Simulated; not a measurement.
Two structures of WSe2 were relaxed with r2SCAN in a PAW code, without spin polarisation or spin-orbit coupling; one or both may be hypothetical. The rutile (P4_2/mnm) cell is metallic, which makes its energy uncertain on these meshes, by up to tens of meV an atom. The fluorite (Fm-3m) cell is metallic, which makes its energy uncertain on these meshes, by up to tens of meV an atom.

- rutile (P4_2/mnm): it is tetragonal, P4_2/mnm (No. 136); conventional cell a = 6.154 Å, c = 3.385 Å, 21.36 Å³ an atom. W is surrounded by 6 Se at 2.49–2.51 Å; Se is surrounded by 3 W at 2.49–2.51 Å.
- fluorite (Fm-3m): it is cubic, Fm-3m (No. 225); conventional cell a = 6.185 Å, 19.72 Å³ an atom. W has 8 Se at 2.68 Å; Se has 4 W at 2.68 Å.

The second lies 404 meV an atom above the first.

**Which of the two does pressure favour?** The denser one, fluorite (Fm-3m): its volume is smaller by 21.36 − 19.72 = 1.64 Å³ an atom (7.7 %), so its enthalpy H = E + PV rises more slowly.

**Estimate the pressure at which their enthalpies meet, taking both as rigid.** P ≈ ΔE/ΔV = 404 meV/1.64 Å³ = 246.3 meV/Å³, and 1 meV/Å³ is 0.16022 GPa: P ≈ 39.5 GPa. It is an estimate: the open phase usually compresses more, which shrinks ΔV and raises the pressure, and barriers, vibrations and other phases are left out.

**What does the energy difference amount to in temperature?** ΔE/k_B = 404/0.08617 = 4688 K, or 15.6 times k_B T at 300 K (a scale, not a transition temperature); as a molar quantity, 39.0 kJ per mole of atoms.

Timing: 8 timed runs behind this (inputs of 3 to 6 atoms) needed 1.5 to 48 s of wall time each (median 8.6 s), on 2 threads of AMD EPYC 7R13 (Zen 3), where recorded. For example: r2SCAN single point (2 runs), 2.7 to 10 s each; r2SCAN relaxation (2 runs), 9.3 to 37 s each. The times give a sense of scale, and aren't a controlled comparison. Some hosts were shared with other jobs. The program was a development build.
